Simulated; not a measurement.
All numbers below come from an electronic-structure code, DFT PBE, scalar-relativistic, plane waves, PAW. Cutoff 420 eV, Γ-centred meshes of about 0.25 Å⁻¹ or finer for metals and 0.3 Å⁻¹ for insulators (2π included), Gaussian smearing. No spin polarisation.

Temperature and zero-point effects are left out.

Two relaxed structures of Zn5O3:

A.

```yaml
crystal:
  lattice:
    - [-1.54112, 1.54112, 9.96152]
    - [1.54112, -1.54112, 9.96152]
    - [1.54112, 1.54112, -9.96152]
  atoms:
    - { symbol: Zn, position: [0.21810, 0.21810, 0.00000] }
    - { symbol: Zn, position: [0.78190, 0.78190, 0.00000] }
    - { symbol: Zn, position: [0.00000, 0.00000, 0.00000] }
    - { symbol: Zn, position: [0.39104, 0.39104, 0.00000] }
    - { symbol: Zn, position: [0.60896, 0.60896, 0.00000] }
    - { symbol: O, position: [0.10885, 0.10885, 0.00000] }
    - { symbol: O, position: [0.89114, 0.89114, 0.00000] }
    - { symbol: O, position: [0.50000, 0.50000, 0.00000] }
```

B.

```yaml
crystal:
  lattice:
    - [3.20625, 0.00000, 0.00000]
    - [-1.60312, 2.77669, 0.00000]
    - [0.00000, 0.00000, 12.18788]
  atoms:
    - { symbol: Zn, position: [0.00000, 0.00000, 0.43373] }
    - { symbol: Zn, position: [0.33333, 0.66667, 0.66195] }
    - { symbol: Zn, position: [0.33333, 0.66667, 0.21140] }
    - { symbol: Zn, position: [0.00000, 0.00000, 0.98939] }
    - { symbol: Zn, position: [0.66667, 0.33333, 0.83591] }
    - { symbol: O, position: [0.33333, 0.66667, 0.37263] }
    - { symbol: O, position: [0.00000, 0.00000, 0.59502] }
    - { symbol: O, position: [0.00000, 0.00000, 0.15097] }
```

**Question.** Which would you expect to be lower, and how large is the difference?

**Answer.** B is lower, by 148 meV/atom. A has space group I4/mmm (No. 139), 11.8 Å³/atom and no gap on its mesh; B has space group P3m1 (No. 156), 13.6 Å³/atom and no gap. Counting O atoms around Zn (those within 1.25 times the shortest such distance or 1.15 times the sum of covalent radii; a plus sign parts nearer from farther groups; the shortest distance is added where it exceeds 1.18 times the sum of covalent radii; a slash parts the counts of unlike sites), A has Zn 1/5/6 and B has Zn 1/3/4/3+3 from 3.5 Å. The lower one is the more open, so pressure narrows the difference. Both come from trial cells of a structure search.

Trial moments fell under 0.15 μB along the way in I4/mmm and P3m1; another start might hold them. With atoms moved at random, B came back. A had no clear such test and can be a saddle point.

The preference for B by 148 meV/atom probably comes mainly from the coordination of zinc in the oxide part. Both cells are layered intergrowths of oxide slabs and zinc-rich metallic layers. In A the slab is cut from rocksalt, with octahedral Zn at its centre; in B it is wurtzite-like, with tetrahedral Zn inside. Zn(II), with its filled d shell and partly covalent sp bonding to oxygen, favours tetrahedral sites, and ZnO itself adopts rocksalt only under pressure, in line with A being the denser cell. The metallic layers differ too, so the energy gap can't be assigned to the oxide alone.

The missing gap fits the composition: oxygen can't take up all the zinc valence electrons, and the remainder probably occupies Zn 4s-4p bands in the metal layers. The Zn in B whose oxygen contacts begin at 3.5 Å is essentially metallic, not six-coordinate. The ordering doesn't show that Zn5O3 is stable against separation into Zn and ZnO.

Wall-clock times, where recorded: PBE single point (4 runs, 8 atoms), 36 to 79 s each on one thread; PBE cell relaxation (2 runs, 8 atoms), 3.1 to 8.1 min each on one thread; PBE phonon run, 12 min on 3 threads. They ran on Arm Neoverse V2. Launch command of the longest: `dft run input.yaml --threads 3 --pin off --max-ram 7680MiB --backend cpu --events-out ev --progress --plain --runs-dir out`. The times give a sense of scale, and aren't a controlled comparison. The hosts were shared, so the times are rough. The program was a development build.
